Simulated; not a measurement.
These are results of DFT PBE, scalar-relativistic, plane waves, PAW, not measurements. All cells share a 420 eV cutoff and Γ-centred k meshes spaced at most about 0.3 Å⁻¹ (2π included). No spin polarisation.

Temperature and zero-point effects are left out.

Two relaxed structures of Al2InSb3:

A.

```cif
data_structure
_symmetry_space_group_name_H-M 'I-4m2'
_symmetry_Int_Tables_number 119
_cell_length_a 4.4907
_cell_length_b 4.4907
_cell_length_c 19.1092
_cell_angle_alpha 90.000
_cell_angle_beta 90.000
_cell_angle_gamma 90.000
_cell_volume 385.37
loop_
_atom_site_label
_atom_site_type_symbol
_atom_site_symmetry_multiplicity
_atom_site_Wyckoff_symbol
_atom_site_fract_x
_atom_site_fract_y
_atom_site_fract_z
_atom_site_occupancy
Al1 Al 4 e 0.50000 0.50000 0.16992 1
In1 In 2 a 0.00000 0.00000 0.00000 1
Sb1 Sb 4 f 0.00000 0.50000 0.09090 1
Sb2 Sb 2 d 0.50000 0.00000 0.25000 1
```

B.

```cif
data_structure
_symmetry_space_group_name_H-M 'P3m1'
_symmetry_Int_Tables_number 156
_cell_length_a 4.4806
_cell_length_b 4.4806
_cell_length_c 22.1742
_cell_angle_alpha 90.000
_cell_angle_beta 90.000
_cell_angle_gamma 120.000
_cell_volume 385.53
loop_
_atom_site_label
_atom_site_type_symbol
_atom_site_symmetry_multiplicity
_atom_site_Wyckoff_symbol
_atom_site_fract_x
_atom_site_fract_y
_atom_site_fract_z
_atom_site_occupancy
Al1 Al 1 a 0.00000 0.00000 0.50011 1
Al2 Al 1 c 0.66667 0.33333 0.99973 1
Al3 Al 1 c 0.66667 0.33333 0.33841 1
Al4 Al 1 c 0.66667 0.33333 0.66143 1
In1 In 1 a 0.00000 0.00000 0.17038 1
In2 In 1 a 0.00000 0.00000 0.83195 1
Sb1 Sb 1 a 0.00000 0.00000 0.29961 1
Sb2 Sb 1 a 0.00000 0.00000 0.62233 1
Sb3 Sb 1 a 0.00000 0.00000 0.96119 1
Sb4 Sb 1 c 0.66667 0.33333 0.12138 1
Sb5 Sb 1 c 0.66667 0.33333 0.46071 1
Sb6 Sb 1 c 0.66667 0.33333 0.78297 1
```

Question: Which is lower in energy, and by how much?

Answer: A is lower, by 15 meV/atom. A has Al and In ordered on zinc blende sites, space group I-4m2 (No. 119), 32.1 Å³/atom and a gap of 0.56 eV on its mesh; B has Al and In ordered on wurtzite sites, space group P3m1 (No. 156), 32.1 Å³/atom and a gap of 0.42 eV. In A, Al has 4 Sb at 2.71–2.72 Å; around In lie 4 Sb at 2.84 Å; Sb on a site of symmetry 2mm is surrounded by 2 Al at 2.71 Å and 2 In at 2.84 Å; 1 more site not described. In B, Al on its first site has 4 Sb at 2.71–2.73 Å; In on its first site has 4 Sb at 2.81–2.87 Å; around Sb on its first site lie 3 Al at 2.73 Å and 1 In at 2.87 Å; 9 more sites not described. Both come from invented guesses.

These runs have no spin–orbit coupling, which can matter for Sb. Kohn–Sham gaps at this level usually fall short of measured ones. The missing spin–orbit coupling can work the other way here. Cells relaxed within their symmetry can be saddle points.
